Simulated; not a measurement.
Single point with r2SCAN, no spin polarisation. Cutoff 500 eV, PAW datasets, 4×4×4 (shifted by 0, 0.5, 0 steps) k mesh, cold filling (width 0.0183 eV).

Computed maps in the lattice plane spanned by a (left to right, 5.45 Å, 17 points from zero) and b (bottom to top, 5.56 Å, 17 points from zero), 86° apart, at height 0.038 along c. The fields are smooth PAW ones with compensation charges, not the true ones near nuclei.

Valence density. Digits on a logarithmic scale: 0 up to 0.03 e/Å³, each further digit a factor of 1.6, 9 from 1.3 e/Å³ up:
```
99654432111235899
98665554322235799
76666665422334578
55566765432334445
34456666533333333
22345666543332222
11245566544332211
01234555444432110
00123443224432210
01123442223443210
11223443234443211
12233444444433221
22233344444333222
33333333333233334
64332222111223566
97432211101234799
99643321101235899
```

ELF. Ten even steps from '0' (0.00) to '9' (0.90):
```
00235542000121100
01257775200232100
12478887300233221
12578887410233211
13578888521122211
02467898631221100
01247898633321000
00125774113432000
00012420002664210
00012310102886420
00123541006998521
01124676359997531
11234577778875321
11223345555543211
11111111112222111
11110000000121110
01122110000121100
```

Task: The cell is Al$_{2}$ZnSe$_{3}$. Which atoms lie within 0.2 Å of this plane, and where (fractions of a and b)?

Result: Zn at (0.95, 0.96), Al at (0.49, 0.43). The whole cell:
```yaml
crystal:
  lattice:
    - [0.20995, 5.43973, 0.13655]
    - [5.55403, 0.20995, -0.09990]
    - [2.98093, 2.68960, -5.16523]
  atoms:
    - { symbol: Zn, position: [0.94885, 0.95807, 0.03803] }
    - { symbol: Al, position: [0.74278, 0.25414, 0.45914] }
    - { symbol: Se, position: [0.35879, 0.42200, 0.70864] }
    - { symbol: Se, position: [0.88072, 0.92012, 0.72830] }
    - { symbol: Se, position: [0.20442, 0.65668, 0.23370] }
    - { symbol: Al, position: [0.48572, 0.43274, 0.02048] }
```

Origin: a cell with a point defect, so it need not be a known compound. Caveats: atoms or cell far from equilibrium.

The run behind this (6 atoms in its input) needed 9 s (wall time) on 2 threads (processor not recorded). The program was a development build.
